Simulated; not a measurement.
LaBr3 (BiF3-type structure)

Computed with an electronic-structure code (plane waves, PAW, 420 eV cutoff): PBE, scalar-relativistic, no spin polarisation, 8×8×8 k-mesh, Gaussian smearing of 0.05 eV. The datasets are the program's generated set soft_2.

```
La Br
1.0
     0.00000    3.79147    3.79147
     3.79147    0.00000    3.79147
     3.79147    3.79147    0.00000
La Br
1 3
Direct
  0.00000 0.00000 0.00000
  0.50000 0.50000 0.50000
  0.25000 0.25000 0.25000
  0.75000 0.75000 0.75000
```

This is a trial structure; measured cells of the compound in the Crystallography Open Database are in space group P63/m.

Elastic constants come from the stress of slightly strained cells with relaxed atoms, in GPa, Voigt order xx, yy, zz, yz, xz, xy in the Cartesian frame of the vectors above.

```
43.2 50.7 50.7  0.0  0.0  0.0
50.7 43.2 50.7  0.0  0.0  0.0
50.7 50.7 43.2  0.0  0.0  0.0
 0.0  0.0  0.0 20.6  0.0  0.0
 0.0  0.0  0.0  0.0 20.6  0.0
 0.0  0.0  0.0  0.0  0.0 20.6
```

Question: Is the crystal mechanically stable, and what are its polycrystalline moduli?

Answer: Unstable: the tensor has an eigenvalue of -7.5 GPa, so some strain lowers the energy and averaged moduli mean nothing. This holds for the static lattice at 0 K; thermal motion can hold such a phase at higher temperature.

Cost: 47 s on 2 threads of Arm Neoverse V2, with other jobs on the host, peak memory 0.52 GiB.

These numbers lack spin–orbit coupling. A displaced or strained copy of the relaxed cell lay 0.6 meV/atom lower, so the structure isn't a true minimum at this level.
